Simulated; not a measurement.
All numbers below come from an electronic-structure code, DFT PBE, scalar-relativistic, plane waves, PAW. All cells share a 420 eV cutoff and Γ-centred k meshes spaced about 0.3 Å⁻¹ or finer (0.25 for metals, 2π included). No spin polarisation.

Relaxed structures of Ti3Te3Mo2, with energies over the first row. Coordination counts Te atoms around Mo and Ti (those within 1.25 times the shortest such distance or 1.15 times the sum of covalent radii, 1.27 where that leaves under three; a plus sign parts nearer from farther groups; a slash parts the counts of unlike sites).

| # | form | sites | V (Å³/atom) | coordination | ΔE (meV/atom) |
| --- | --- | --- | --- | --- | --- |
| 1 | P4mm | Ti 1a, 1a, 1a; Te 1b, 1b, 1b; Mo 1a, 1b | 18.8 | Ti 4/8, Mo 2/4 | 0 |
| 2 | P-62m | Ti 3g; Te 3f; Mo 2c | 20.9 | Ti 2+4, Mo 3 | 113 |

A further structure, relaxed alike:

```cif
data_structure
_symmetry_space_group_name_H-M 'P 1'
_symmetry_Int_Tables_number 1
_cell_length_a 3.5015
_cell_length_b 4.5148
_cell_length_c 9.3307
_cell_angle_alpha 90.000
_cell_angle_beta 90.000
_cell_angle_gamma 90.000
_cell_volume 147.50
loop_
_atom_site_label
_atom_site_type_symbol
_atom_site_fract_x
_atom_site_fract_y
_atom_site_fract_z
_atom_site_occupancy
Ti1 Ti 0.50000 0.00000 0.00000 1
Ti2 Ti 0.00000 0.50000 0.50000 1
Ti3 Ti 0.00000 0.50000 0.00000 1
Te1 Te 0.50000 0.50000 0.22978 1
Te2 Te 0.50000 0.50000 0.77022 1
Te3 Te 0.50000 0.00000 0.50000 1
Mo1 Mo 0.00000 0.00000 0.23924 1
Mo2 Mo 0.00000 0.00000 0.76076 1
```

Task: Place it among the others.

Result: It is the highest, 163 meV/atom above row 1, with space group Pmmm (No. 47) and 18.4 Å³/atom. Counting Te atoms around Mo and Ti, this cell has Ti 4/8, Mo 6 and row 1 has Ti 4/8, Mo 2/4. Ti on its first site has 4 Mo at 2.84 Å, 4 Ti at 2.86 Å, 4 Te at 3.11 Å and 2 Ti at 3.50 Å; Ti on its second site has 4 Te at 2.86 Å, 4 Te at 3.07 Å, 4 Mo at 3.32 Å and 2 Ti at 3.50 Å; Te on a site of symmetry mm2 is surrounded by 2 Ti at 2.77 Å, 4 Mo at 2.86 Å, 4 Ti at 3.07–3.11 Å and 4 Te at 3.38–3.50 Å; Mo has 2 Ti at 2.84 Å, 6 Te at 2.86–3.00 Å, 4 Ti at 3.17–3.32 Å and 2 Mo at 3.50 Å; 2 more sites not described.

These runs have no spin–orbit coupling, which can matter for Te. Trial moments fell under 0.15 μB along the way in P4mm, P-62m and Pmmm; another start might hold them. With atoms moved at random, row 1 came back. Row 2 and the further cell had no clear such test and can be saddle points.

Wall-clock times, where recorded: PBE single point (3 runs, 8 atoms), 62 to 93 s each on one thread; PBE cell relaxation (3 runs, 8 atoms), 3.6 to 6.3 min each on one thread; PBE phonon run, 13 min on 3 threads. They ran on Intel Xeon Platinum 8259CL (Skylake/Cascade Lake). Launch command of the longest: `dft run input.yaml --threads 3 --pin off --max-ram 7680MiB --backend cpu --events-out ev --progress --plain --runs-dir out`. This isn't a like-for-like benchmark. The hosts were shared, so the times are rough. The program was a development build.
